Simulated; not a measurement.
Competing defect configurations in cubic perovskite LiBaF3, charge 0

Calculated with an electronic-structure code (density functional theory, PAW, plane waves); no spin–orbit coupling unless a column names it. Supercell Mg2Ba6Li8F24, charge 0, a = 7.917 Å, b = 7.917 Å, c = 7.917 Å, α = 90.00°, β = 90.00°, γ = 90.00°, the single k point (¼, ¼, ¼) without its symmetry partners. All starts hold the same atoms, so total energies compare directly. Each was relaxed with PBEsol in a fixed cell; other functionals are single points on PBEsol atoms.

Starts (places in fractions of the cell):
- start 1: Mg started on a Ba site and Mg started on a Ba site, 6.86 Å apart on the ideal sites at (0.500, 0.500, 0.500; 0.000, 0.000, 0.000)
- start 2: Mg started on a Ba site and Mg started on a Ba site, 5.60 Å apart on the ideal sites at (0.500, 0.500, 0.500; 0.000, 0.000, 0.500)

**Question.** Which start is likely to end lowest, and by about how much?

**Answer.** PBEsol: start 2, by 0.19 eV over the next; HSE06: start 2, by 0.23 eV over the next.

```
  start  PBEsol energy above the lowest (eV)  HSE06 energy above the lowest (eV)  moment (μB; PBEsol, HSE06)    nearest atoms at the end (Å)
start 1                                 0.19                                0.23                 0 (no spin)  F 1.99, F 2.00, F 2.00, F 2.01
start 2                                 0.00                                0.00                 0 (no spin)  F 2.00, F 2.00, F 2.02, F 2.03
```

The functionals agree on the lowest. By HSE06 the Boltzmann weight of the second against the lowest is about 0.07 at 1000 K, before site counts and vibrations.

Nearest atoms count from the first placed atom, else from the first vacant site. Each end is a point of small forces, not tested as a minimum, and a lower structure may exist that no start reached. The ideal cubic host may itself distort, and open points of one kind can be equal by symmetry.

Run times: 4 timed runs behind this (inputs of 40 atoms) took 25 to 66 s of wall time each, on 8 threads of Intel Xeon 6975P-C or Intel Xeon Platinum 8259CL. Among them: PBEsol relaxation, 45 s; HSE06 single point (2 runs), 31 to 66 s each. Launch command: `dft run in.yaml --threads 8 --pin off --max-ram 13300MiB --runs-dir r --events-out ev --progress --plain`. This isn't a like-for-like benchmark. The machines were shared, so the times are rough. The program was a development build.
